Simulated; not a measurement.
Computed with an electronic-structure code, DFT PBE, scalar-relativistic, plane waves, PAW. All cells share a 420 eV cutoff and Γ-centred k meshes spaced at most about 0.3 Å⁻¹ (about 0.25 or finer for metals, 2π included). No spin polarisation.

Temperature and zero-point effects are left out.

Problem. Which of these relaxed structures of SnBi2O4 is the lowest in energy?
A.

```cif
data_structure
_symmetry_space_group_name_H-M 'Pbam'
_symmetry_Int_Tables_number 55
_cell_length_a 6.7237
_cell_length_b 9.8746
_cell_length_c 3.2674
_cell_angle_alpha 90.000
_cell_angle_beta 90.000
_cell_angle_gamma 90.000
_cell_volume 216.94
loop_
_atom_site_label
_atom_site_type_symbol
_atom_site_symmetry_multiplicity
_atom_site_Wyckoff_symbol
_atom_site_fract_x
_atom_site_fract_y
_atom_site_fract_z
_atom_site_occupancy
Sn1 Sn 2 a 0.50000 0.50000 0.00000 1
Bi1 Bi 4 h 0.49764 0.16905 0.50000 1
O1 O 4 g 0.67182 0.67617 0.00000 1
O2 O 4 h 0.66185 0.41228 0.50000 1
```

B.

```cif
data_structure
_symmetry_space_group_name_H-M 'R-3m:H'
_symmetry_Int_Tables_number 166
_cell_length_a 3.6512
_cell_length_b 3.6512
_cell_length_c 34.4533
_cell_angle_alpha 90.000
_cell_angle_beta 90.000
_cell_angle_gamma 120.000
_cell_volume 397.77
loop_
_atom_site_label
_atom_site_type_symbol
_atom_site_symmetry_multiplicity
_atom_site_Wyckoff_symbol
_atom_site_fract_x
_atom_site_fract_y
_atom_site_fract_z
_atom_site_occupancy
Sn1 Sn 3 a 0.00000 0.00000 0.00000 1
Bi1 Bi 6 c 0.66667 0.33333 0.91053 1
O1 O 6 c 0.00000 0.00000 0.88483 1
O2 O 6 c 0.00000 0.00000 0.70845 1
```

C.

```cif
data_structure
_symmetry_space_group_name_H-M 'Fd-3m:1'
_symmetry_Int_Tables_number 227
_cell_length_a 10.1110
_cell_length_b 10.1110
_cell_length_c 10.1110
_cell_angle_alpha 90.000
_cell_angle_beta 90.000
_cell_angle_gamma 90.000
_cell_volume 1033.66
loop_
_atom_site_label
_atom_site_type_symbol
_atom_site_symmetry_multiplicity
_atom_site_Wyckoff_symbol
_atom_site_fract_x
_atom_site_fract_y
_atom_site_fract_z
_atom_site_occupancy
Sn1 Sn 8 a 0.50000 0.00000 0.50000 1
Bi1 Bi 16 d 0.12500 0.62500 0.12500 1
O1 O 32 e 0.86600 0.13400 0.13400 1
```

Solution. A. The next of these, C, lies 11 meV/atom higher. Forms: A Pbam; C spinel type, Fd-3m; B R-3m. Counting O atoms around Bi and Sn (those within 1.25 times the shortest such distance or 1.15 times the sum of covalent radii; a plus sign parts nearer from farther groups; the shortest distance is added where it is long for a bond): A has Sn 6, Bi 6; C has Sn 4, Bi 6; B has Sn 6 from 2.6 Å, Bi 3+3. All come from invented guesses.

The k mesh leaves some 4 meV/atom of noise in the energy of each metallic cell. No dispersion correction is applied, so the spacing and binding between layers, chains or molecules are poorly described (R-3m), and this can change margins and order among such cells. These runs have no spin–orbit coupling, which can matter for Bi. Cells relaxed within their symmetry can be saddle points. Some types were kept out of the candidates beforehand, so the set may lack a known form.
